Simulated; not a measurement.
**Calculated with an electronic-structure code: EuAgBi, settings compared**

The input file (plane waves):

```yaml
crystal:
  lattice:
    - [5.016309, -0.004184, 0.011077]
    - [-2.511778, 4.336357, -0.006217]
    - [0.018486, -0.001307, 8.340406]
  atoms:
    - { symbol: Bi, position: [0.377873, 0.69145, 0.257444] }
    - { symbol: Bi, position: [0.612678, 0.323896, 0.773167] }
    - { symbol: Ag, position: [0.31934, 0.674922, 0.743057] }
    - { symbol: Ag, position: [0.660111, 0.363597, 0.286757] }
    - { symbol: Eu, position: [0.020386, 0.006223, 0.975854], spin: 6.9 }
    - { symbol: Eu, position: [0.974242, 0.00188, 0.497225], spin: 7.0 }
kpoints:
  mp_grid: { grid: [4, 4, 2], shift: [0.0, 0.0, 0.0] }
magnetization:
  spin_polarized: true
scf:
  occupations: { method: fermi_dirac, width: 0.0269 }
hamiltonian:
  pseudopotentials: { kind: paw }
  xc: pbe
  hubbard:
    projectors: all-electron-ortho-atomic
    sites: [{ species: Eu, l: f, u_eff: 6.57 }]
basis:
  ecutwfc: 420
output:
  forces: true
  stress: true
  eigenvalues: true
```

The command:

```bash
dft run input.yaml --threads 1 --pin off --max-ram 2560MiB --backend cpu --events-out ev --progress --plain --runs-dir out
```

Origin of the cell: a strained cell with displaced atoms, so it need not be a known compound.

Output of this run (shortened):

```
SCF iter   1: F=—  HF=-57506.307191 eV  Δρ=5.09e-2  dr2=7.72e0  dr2_m=1.22e0  M=14.048 μB ∫|m|=14.274 μB  defer=52
SCF iter   2: F=—  HF=-57507.147601 eV  Δρ=2.73e-2  dr2=1.66e0  dr2_m=4.64e-1  M=14.046 μB ∫|m|=14.252 μB
SCF iter   3: F=—  HF=-57508.982173 eV  Δρ=1.24e-2  dr2=3.15e-1  dr2_m=8.86e-2  M=14.102 μB ∫|m|=14.322 μB  defer=3
SCF iter   4: F=—  HF=-57509.704982 eV  Δρ=2.53e-3  dr2=3.00e-2  dr2_m=2.29e-3  M=14.106 μB ∫|m|=14.367 μB  defer=15
SCF iter   5: F=—  HF=-57509.721989 eV  Δρ=9.93e-4  dr2=4.19e-3  dr2_m=2.52e-4  M=14.107 μB ∫|m|=14.368 μB  defer=7
[… 3 lines left out …]
SCF iter   1: F=—  HF=-57509.724898 eV  Δρ=3.35e-5  dr2=8.99e-6  dr2_m=1.78e-7  M=14.109 μB ∫|m|=14.380 μB
SCF iter   2: F=—  HF=-57509.724917 eV  Δρ=6.37e-5  dr2=1.04e-4  dr2_m=1.31e-7  M=14.109 μB ∫|m|=14.381 μB
SCF iter   3: F=—  HF=-57509.724901 eV  Δρ=2.12e-5  dr2=1.65e-5  dr2_m=2.58e-8  M=14.109 μB ∫|m|=14.381 μB
SCF iter   4: F=—  HF=-57509.724898 eV  Δρ=4.09e-6  dr2=1.62e-7  dr2_m=2.53e-9  M=14.109 μB ∫|m|=14.381 μB
SCF iter   5: F=-57509.724898 eV  HF=-57509.724898 eV  Δρ=1.82e-6  dr2=2.62e-8  dr2_m=8.13e-10  M=14.109 μB ∫|m|=14.381 μB
SCF 1 converged in 5 iterations: F = -57509.724898 eV  dr2 = 2.62e-8
SCF converged after 13 iterations (8 of them in the search for the orbital order of the open f shells)
Magnetization: 14.1091 μB (58.0546 up, 43.9454 down)
Absolute magnetization: 14.3861 μB (∫|ρ↑−ρ↓|, with the PAW one-centre terms)
Spin contamination: 0.0290 ħ² per cell (⟨S²⟩ above its minimum at these occupations)
Per-site moments (μB) at R_I (Å): [(-0.025826, 1.099436), (-0.035248, 1.161372), (-0.006409, 1.161372), (-0.003413, 1.099436), (6.912722, 1.267411), (6.946101, 1.351356)]
Free energy (F): -57509.724898 eV
Harris-Foulkes:  -57509.724898 eV  (|F-HF|=5.92e-9)
Internal energy: -57509.723458 eV  (E = F + TS)
E sigma→0 (E₀):  -57509.724178 eV
Entropy (-TS):   -0.001440 eV (-0.240 meV/atom)
Fermi energy:    11.154700 eV
--- Per-component energies (eV) ---
  E_band       = -914.865882
  E_kinetic    = 2361.031603
  E_local      = -13145.467672  (includes V_loc(G=0)·N_el)
  E_nonlocal   = 2239.914620
  E_hartree    = 5344.928180
  E_xc         = -1022.698466
  E_vxc        = -1159.243347  (∫ρ·V_xc dr)
  E_hubbard    = 0.153023  (on-site DFT+U / exact-exchange correction)
  E_vhub       = -45.634257  (the Hubbard potential's part of the band-sum identity)
  E_paw        = -41917.941959  (= ΣΔE_a)
  E_vpaw       = -1855.325367  (= ΣTr[D̂ρ^β])
  E_aug_tail   = -0.000250  (compensation charges beyond the density's cutoff)
  E_ewald      = -11369.642539
  E_smearing   = -0.001440  (= −TS)
[… 5 lines left out …]
  atom   3  Ag    -0.396025    -0.220349    -0.226378
  atom   4  Ag     1.039851    -0.503771    -0.203082
  atom   5  Eu    -0.718780    -0.256919     1.058240
  atom   6  Eu     0.293386     0.217808     0.255898
  max |Σ_I F_I| component: 1.43e-5 eV/Å
--- Stress (GPa, compression-positive) ---
        0.875828      -0.763493      -0.253625
       -0.763493       0.270662      -0.087537
       -0.253626      -0.087537       0.875585
  P = ⅓ Tr σ = 0.6740 GPa (6.740 kbar)
Occupation matrices written to <dir>
```

The same input was run again with these changes:

1. `hamiltonian.dispersion` default → d3bj; `basis.ecutwfc` 420 → "22.0 Ry"
2. `hamiltonian.xc` pbe → rpbe; `magnetization` { spin_polarized: true } → default (starts: off); typed moments: none

```csv
run,end,SCF iterations,P (GPa),max force component (eV/Å),moment (μB),ΔE(σ→0) (meV/atom)
base,converged,13,0.67,1.477,14.11,0
1,converged,14,-1.44,1.500,14.11,–
2,cut by time,100,–,–,–,–
```

Energies are compared only where functional, datasets, charge and starting cell are the same.

Not properties of the system: run 1 (too coarse or loose: `basis.ecutwfc` = "22.0 Ry").

Caveats of the base run: no spin-orbit coupling, though heavy elements are present; one start, so the magnetic state may not be the lowest; the k mesh is coarse if the cell is a metal; the order of an open shell is in doubt.

Run 1: the cutoff lies below the datasets' advice.

The base run took 120 s on 1 thread of Arm Neoverse V2, with other jobs on the host, peak memory 0.8 GiB, from the program's own first density.
